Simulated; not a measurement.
This guess for Te5W is about to be relaxed.

```
Te W
1.0
     0.00000    4.51464    4.51464
     4.51464    0.00000    4.51464
     4.51464    4.51464    0.00000
Te W
5 1
Direct
  0.37500 0.37500 0.87500
  0.37500 0.87500 0.37500
  0.87500 0.37500 0.37500
  0.37500 0.37500 0.37500
  0.75000 0.75000 0.75000
  0.00000 0.00000 0.00000
```

All numbers below come from DFT PBE, scalar-relativistic, plane waves, PAW. Cutoff 420 eV, Gaussian smearing, Γ-centred meshes. Cell and atoms relax first on a coarse mesh and then on a finer one. In between, the cell is made exact in the group found at 0.06 Å. In metals the finer mesh still leaves noise of several meV/atom or more. The steps can't lower the symmetry of their start. No spin polarisation.

A guess keeps its type if space group and coordination stay and the shape of the cell changes little (axis ratios within about 15 %, angles within 6°); the volume may change.

Task: Does it keep its structure type, or change into something else?

Result: It keeps its type. The symmetry stays F-43m (No. 216). The volume per atom shrinks by 10.7 %, from 30.7 to 27.4 Å³. The shortest distance goes from 3.19 Å (Te–Te) to 3.05 Å (Te–Te). Counting neighbours within 15 % of an atom's shortest distance, the start has Te 6/16, W 16 and the end Te 6/16, W 16.

The last run used an 8×8×8 mesh for its 6-atom cell and Gaussian smearing of 0.10 eV. Spin–orbit coupling, which can matter for Te and W, is left out. The cell is a metal run without spin; a magnetic state may lie lower. Symmetry constrained the relaxation, so the result can be a saddle point. Another cell of Te5W relaxed alike, in P-62m, lies 1.12 eV/atom lower, so this cell isn't the stable form at this level.

In counts of neighbours, a slash parts the counts of unlike sites.

Wall-clock times with 6 atoms in the input, where recorded: PBE single point, 5.1 s; PBE cell relaxation (3 runs), 31 s to 4.2 min each. They ran on one thread of Arm Neoverse V2. Launch command: `dft run input.yaml --threads 1 --pin off --max-ram 2560MiB --backend cpu --events-out ev --progress --plain --runs-dir out`. The times give a sense of scale, and aren't a controlled comparison. The hosts were shared, so the times are rough. The program was a development build.
